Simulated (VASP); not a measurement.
## ZrS2: single point with PBE+D3(BJ)

The system is ZrS2, a slab with vacuum.

```xyz
6
Lattice="3.5414 0.0000 0.0000 -1.7707 3.0670 0.0000 0.0000 0.0000 23.8028" Properties=species:S:1:pos:R:3 pbc="T T T"
Zr    0.0000    0.0000    6.0757
Zr   -0.5902    5.1116   12.5171
S     0.0000    2.0446    7.6514
S     0.0000    2.0446    4.5000
S    -0.5902    3.0670   14.0928
S    -0.5902    3.0670   10.9414
```

The cell was built by a generator and needn't be a form met in nature.

The cell isn't the ideal one: upper layer slid by (0/6, 2/6) of the cell.

```
Program                : VASP 6.6.1
Task                   : single point
Functional             : PBE
Dispersion             : D3(BJ)
Potentials or basis    : VASP PAW PBE potentials, release 64 (Zr_sv, S)
Cutoff                 : 520 eV
k mesh                 : 9 × 9 × 1
Occupations            : gaussian, width 0.05 eV
Spin                   : no spin polarisation
Dipole correction      : yes
Further INCAR settings : ALGO = Fast; EDIFF = 1e-07; NBANDS = 33
```

```json
{
  "Largest force": "0.057 eV/Å",
  "Band gap on the k mesh": "0.70 eV, indirect (least direct gap 0.99 eV)",
  "Dispersion energy per atom": "-0.294 eV"
}
```

Forces in eV/Å, atoms in the order of the input:
```
Zr  -0.001 -0.007  0.057
Zr   0.001  0.007 -0.057
S    0.026 -0.044  0.000
S   -0.009  0.014 -0.003
S    0.009 -0.014  0.003
S   -0.026  0.044  0.000
```

Levels at points of the mesh, in eV from the valence-band top:
```
           k point  band 22  band 23  band 24  band 25  band 26  band 27
(0.00, 0.00, 0.00)    -0.81    -0.81    -0.17     2.04     2.40     3.57
```

Run time: 14 min on 1 thread of Intel(R) Xeon(R) Platinum 8488C (Sapphire Rapids), with other jobs on the host, peak memory 0.54 GiB.
